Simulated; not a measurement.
# TlBiTe2: the cost of one run

Program: an electronic-structure code. Level of theory: DFT PBEsol, frozen-core PAW, scalar-relativistic unless said. These are calculated values, not measurements.

The COD entry's cell or inner coordinates are ideal or old and differ from later refinements, so a difference from it is no clean test against experiment.

### 1 The system as given

It takes space group R-3m (No. 166, trigonal). The conventional cell has a = 4.527 Å, b = 4.527 Å, c = 23.118 Å, α = 90.00°, β = 90.00°, γ = 120.00°. Around Tl (site symmetry -3m) lie 6 Te at 3.25 Å. Around Bi (site symmetry -3m) lie 6 Te at 3.25 Å. Around Te (site symmetry 3m) lie 3 Bi at 3.25 Å and 3 Tl at 3.25 Å.

Structure file:

```cif
data_structure
_symmetry_space_group_name_H-M 'P 1'
_symmetry_Int_Tables_number 1
_cell_length_a 8.1370
_cell_length_b 8.1370
_cell_length_c 8.1370
_cell_angle_alpha 32.300
_cell_angle_beta 32.300
_cell_angle_gamma 32.300
_cell_volume 136.74
loop_
_atom_site_label
_atom_site_type_symbol
_atom_site_fract_x
_atom_site_fract_y
_atom_site_fract_z
_atom_site_occupancy
Tl1 Tl 0.00000 0.00000 0.00000 1
Bi1 Bi 0.50000 0.50000 0.50000 1
Te1 Te 0.75000 0.75000 0.75000 1
Te2 Te 0.25000 0.25000 0.25000 1
```

Cartesian axes are those of the input's lattice vectors. The structure goes back to a database entry.

### 2 Cell and atoms relaxed, PAW

Input file input.yaml:

```yaml
crystal:
  lattice:
    - [2.26333084369, 1.30673467187, 7.7058774315]
    - [-2.26333084369, 1.30673467187, 7.7058774315]
    - [0.0, -2.61346934374, 7.7058774315]
  atoms:
    - { symbol: Tl, position: [0.0, 0.0, 0.0] }
    - { symbol: Bi, position: [0.5, 0.5, 0.5] }
    - { symbol: Te, position: [0.75, 0.75, 0.75] }
    - { symbol: Te, position: [0.25, 0.25, 0.25] }
kpoints:
  mp_grid: { grid: [8, 8, 8] }
scf:
  occupations: { method: fermi_dirac, width: 0.05 }
hamiltonian:
  xc: pbesol
  pseudopotentials: { kind: paw }
relax:
  f_tol: 0.002
  max_steps: 80
  cell: {}
output:
  forces: true
  stress: true
  write_density: true
  write_potential: true
  elf: true
  volumetric_format: npy
```

Launch:

```sh
> dft run input.yaml --threads 2 --pin off --max-ram 6144MiB --backend cpu --events-out ev --progress --plain --runs-dir out
```

Q: Estimate wall time and peak memory on 2 threads of Arm Neoverse V1, shared host.

About 70 s, with a peak of 0.6 GiB.
